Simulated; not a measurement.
## rocksalt-structured YSb

Computed with an electronic-structure code (plane waves, PAW, 420 eV cutoff): PBE with spin–orbit coupling, two-component spinors, 10×10×10 k-mesh, Gaussian smearing of 0.05 eV; PAW files: the program's generated set soft_2.

```xyz
2
Lattice="0.0000 3.1011 3.1011 3.1011 0.0000 3.1011 3.1011 3.1011 0.0000" Properties=species:S:1:pos:R:3 pbc="T T T"
Y     3.1011    3.1011    3.1011
Sb    0.0000    0.0000    0.0000
```

The start was a prototype's sites filled with these elements; the Crystallography Open Database holds the compound in this structure.

The run above is the reference. The same cell was run again with other input settings; several of them aren't fit for production, so the rows show the settings' effect and aren't properties of the material.

```tsv
keys changed	outcome	ΔE (meV/atom)	P (GPa)	gap on the mesh (eV)	cell moment (μB)	largest force component (eV/Å)	SCF iterations	rough core-seconds	new warnings
none (reference)	converged	0.0	0.0	metal	0.00 (no moment typed)	0.000	–	–	–
hamiltonian.xc: "pbe" → "rpbe"	converged	–	1.7	metal	0.00 (no moment typed)	0.000	8	10	–
basis.ecutwfc: 420 → "250 eV"; scf.eigensolver.kind: "davidson"; basis.ecutrho_ratio: 4 → 6	converged	608.8	-0.1	metal	0.00 (no moment typed)	0.000	8	10	cutoff below recommended
kpoints.mp_grid.grid: [10, 10, 10] → [3, 3, 3]; scf.initial_density.chi_scale: 0.0	converged	103.4	0.3	metal	0.00 (no moment typed)	0.000	7	2.5	–
scf.mixing.algorithm: "anderson"; scf.mixing.beta: 0.3	converged	0.0	0.0	metal	0.00 (no moment typed)	0.000	9	12	–
scf.initial_density.chi_scale: 0.1	converged	0.0	0.0	metal	0.00 (no moment typed)	0.000	7	10	–
```

These changes also left energy (to 0.1 meV/atom), pressure, gap, moment and forces as in the reference: scf.eigensolver.kind: "davidson".

ΔE is the energy with the smearing extrapolated to zero. It is left out where the change alters the Hamiltonian or the spin treatment. The varied runs start from atomic densities (corrected by the program's trained start where that serves), with the default search for lower states unless a row changes it.

(1) What happens with these changes: kpoints.mp_grid.grid: [10, 10, 10] → [5, 5, 5]?

Answer:

(1) outcome converged, ΔE (meV/atom) 7.6, P (GPa) -0.1, gap on the mesh (eV) metal, cell moment (μB) 0.00 (no moment typed), largest force component (eV/Å) 0.000, SCF iterations 7, rough core-seconds 3.

Changing scf.initial_density.chi_scale only steers the path to self-consistency, so the energy stays within 0.5 meV/atom.

Changing scf.eigensolver.kind only steers the path to self-consistency, so the energy stays within 0.5 meV/atom.

1 further run (cut off, refused for memory, with changed atoms or starts, or in doubt) is left out.

Hardware used for the timed runs behind this: 4 threads of Arm Neoverse V2. The hosts were shared, and the program was a development build.
